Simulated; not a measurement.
Level of theory: DFT PBE, scalar-relativistic, plane waves, PAW. All cells share a 420 eV cutoff and Γ-centred k meshes spaced at most about 0.3 Å⁻¹ (about 0.25 or finer for metals, 2π included). No spin polarisation.

All energies are static (0 K, no zero-point motion).

Question: Order these relaxed structures of Mo₄W by energy, lowest first, with the energy over the lowest of them.
A.

```xyz
5
Lattice="-3.5397 3.5397 1.5824 3.5397 -3.5397 1.5824 3.5397 3.5397 -1.5824" Properties=species:S:1:pos:R:3 pbc="T T T"
Mo    1.4154    2.8304    0.0000
Mo   -0.7093    2.1243    1.5824
Mo    4.2490    1.4154    0.0000
Mo    2.1243    0.7093    1.5824
W     0.0000    0.0000    0.0000
```

B.

```xyz
5
Lattice="1.5022 0.8673 10.4209 -1.5022 0.8673 10.4209 0.0000 -1.7346 10.4209" Properties=species:S:1:pos:R:3 pbc="T T T"
Mo    0.0000    0.0000    3.1106
Mo    0.0000    0.0000   21.8753
Mo    0.0000    0.0000    9.3874
Mo    0.0000    0.0000   28.1520
W     0.0000    0.0000   15.6313
```

Answer: A (0 meV/atom), B (381 meV/atom). Forms: A I4/m; B R-3m. Counting all near atoms (those within 1.25 times the shortest distance at each site; a plus sign parts nearer from farther groups): A has Mo 8+6, W 8+6; B has Mo 6+6, W 6+6. Both come from invented guesses. Shaken at random and relaxed again, A came back.

Spin–orbit coupling, which can matter for W, is left out. Cells without such a test can be saddle points. Some types were kept out of the candidates beforehand, so the set may lack a known form.
